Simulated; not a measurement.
Level of theory: DFT PBE, scalar-relativistic, plane waves, PAW. Settings: cutoff 420 eV, Γ-centred meshes spaced at most about 0.3 Å⁻¹, and about 0.25 Å⁻¹ or finer for metals (2π included), Gaussian smearing. No spin polarisation.

All energies are static (0 K, no zero-point motion).

Two forms of TiTeAs3 were relaxed alike.

A.

```xyz
5
Lattice="3.0439 1.7574 3.7273 -3.0439 1.7574 3.7273 0.0000 -3.5148 3.7273" Properties=species:S:1:pos:R:3 pbc="T T T"
Ti    0.0000    0.0000    5.5910
Te    0.0000    0.0000    0.0000
As    0.0000    1.7574    3.7273
As   -1.5219   -0.8787    3.7273
As    1.5219   -0.8787    3.7273
```

B.

```xyz
5
Lattice="4.6067 0.0000 0.0000 -2.3033 3.9895 0.0000 0.0000 0.0000 6.0524" Properties=species:S:1:pos:R:3 pbc="T T T"
Ti    0.0000    0.0000    3.0262
Te    0.0000    2.6597    0.0000
As    2.3033    1.3298    4.3147
As    2.3033    1.3298    1.7376
As    0.0000    2.6597    3.0262
```

Task: Which form is favoured at zero pressure, and by what margin per atom?

Result: A is lower, by 146 meV/atom. A has space group R-3m (No. 166), 23.9 Å³/atom and no gap on its mesh; B has space group P-6m2 (No. 187), 22.2 Å³/atom and no gap. Counting As atoms around Te and Ti (those within 1.25 times the shortest such distance or 1.15 times the sum of covalent radii, 1.27 where that leaves under three; a plus sign parts nearer from farther groups; the shortest distance is added where it exceeds 1.18 times the sum of covalent radii), A has Ti 6, Te 6 from 3.0 Å and B has Ti 3+6, Te 8. B holds As–As pairs (shortest 2.58 Å); in A the shortest As–As distance is 3.04 Å. The lower one is the more open, so pressure narrows the difference. Even the lower one lies +0.07 eV/atom against the reference forms of the elements (uncorrected), so neither is stable at this level. Both come from invented guesses. The lowest form computed isn't among them: it has space group Pmmm (No. 47), 23.0 Å³/atom and lies 106 meV/atom below the best shown.

These runs have no spin–orbit coupling, which can matter for Te. Cells relaxed within their symmetry can be saddle points. Some candidate types were left out of the draw beforehand, so a known form may be missing.
